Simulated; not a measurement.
ZnHgTe2 as one 4-atom ordering (P-4m2) on the zincblende lattice, relaxed with r2SCAN, was run in a plane-wave code under altered settings. All numbers are computed, without spin polarisation but where a row says otherwise.

```
CELL_PARAMETERS angstrom
4.47117 0.00000 0.00000
0.00000 4.47117 0.00000
0.00000 0.00000 6.37315
ATOMIC_POSITIONS crystal
Zn 0.00000 0.00000 0.00000
Te 0.00000 0.50000 0.22831
Hg 0.50000 0.50000 0.50000
Te 0.50000 0.00000 0.77169
```

The base run's other keys:
```yaml
kpoints:
  mp_grid: { grid: [4, 4, 2] }
hamiltonian:
  xc: hse06
scf:
  occupations: { method: fermi_dirac, width: 0.02 }
  n_extra_bands: 5
```

It takes 21 iterations with 2477 plane waves at 420 eV and 12 k points, and leaves a mean stress of +0.28 GPa. The gap over this mesh is 0.913 eV. It ran on 4 threads of Arm Neoverse V1, on a shared host.

Outcomes, with energy and stress as changes against the base:
```
                                 setting    outcome  ΔF (meV/atom)  Δ mean stress (GPa)  gap on the mesh (eV)  iterations  wall time
PBE hybrid, exx coeff 0.3, omega 0.1 1/Å  converged              –                 -0.4                 1.425          31       36 s
PBE hybrid, exx coeff 1.5, omega 0.5 1/Å    refused              –                    –                     –           –     0.02 s
                      basis.ecutwfc: 600  converged           -3.0                  0.0                 0.913          21       54 s
                      scf.mixing.ndim: 2  converged            0.0                  0.0                 0.913          25       29 s
```
A dash marks a value that wasn't obtained or can't be compared. Stress is positive in compression. The base took 28 s. The base's mesh is coarse for a hybrid, so its own values aren't converged.

- PBE hybrid, exx coeff 0.3, omega 0.1 1/Å. That is 30 % exact exchange, screened with ω = 0.1 1/Å, against HSE06's 25 % screened at 0.208 1/Å. The mean stress moves by -0.4 GPa and the gap on the mesh by +0.513 eV (to 1.425). Totals of different functionals aren't comparable. The program warns that on this mesh the truncation of the exchange isn't bounded, so part of the change can be an error of the mesh.
- PBE hybrid, exx coeff 1.5, omega 0.5 1/Å. It is rejected at once. Error: invalid value for `hamiltonian.xc.exx.coeff`: must be finite and in (0, 1]; got 1.5
- basis.ecutwfc: 600. 4209 plane waves in place of 2477. The free energy moves by -3.0 meV an atom, the mean stress by 0.0 GPa and the gap on the mesh by +0.001 eV (to 0.913). The base cutoff was converged to that degree.

Within 1 meV an atom, 0.1 GPa and 0.005 eV of the base stay: scf.mixing.ndim: 2.

Spin-orbit coupling is left out; in compounds of Pb, Bi, Tl or Hg it can lower a gap by up to about 1 eV, split its edges or invert the bands.

The stress of a hybrid is loosely converged in these runs.

The meshes of the hybrids are coarse, so their gaps aren't converged to the digits shown.
